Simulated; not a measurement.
## Two states of Mn₂As₃P

```
CELL_PARAMETERS angstrom
3.61069 -0.00944 -0.00103
-0.00944 3.65416 -0.02892
-0.00212 -0.05922 7.48725
ATOMIC_POSITIONS crystal
As 0.06130 0.49683 0.30592
As 0.50769 0.99370 0.68295
As 0.00578 0.02435 0.00000
P 0.49985 0.46964 0.99917
Mn 0.00489 0.50113 0.74473
Mn 0.49300 0.93609 0.25771
```

The numbers come from plane-wave PAW DFT: PBE, 420 eV, 5×5×3 (shifted by 0, 0.5, 0.5 steps) k points, fermi-dirac occupations (width 0.1 eV). Nothing was relaxed. The cell carries a charge of +2 e on a uniform background.

State A: Mn5 down, Mn6 down (collinear spin). State B: Mn5 up, Mn6 down (collinear spin).

Question: Compare the two self-consistent states.

Answer: State A is lower by 31.9 meV an atom at zero smearing; in free energy at this smearing B lies +31.0 meV an atom from A.

```
state  free energy (meV/atom)  largest moment in a small sphere (μB)  net moment (μB/cell)  gap on mesh (eV)  pressure (GPa)  largest force (eV/Å)
    A                     0.0                                   3.31                  6.18             metal             n/a                  2.72
    B                    31.0                                   3.34                  0.13             metal             n/a                  2.71
```

Origin: a cell with a point defect, so it need not be a known compound. Caveats: the k mesh is coarse if the cell is a metal; atoms or cell far from equilibrium; charged cell with a uniform background.

Cost: of two timed runs behind this (inputs of 6 atoms), the shorter needed 62 s of wall time and the longer 67 s, on one thread (processor not recorded). The program was a development build.
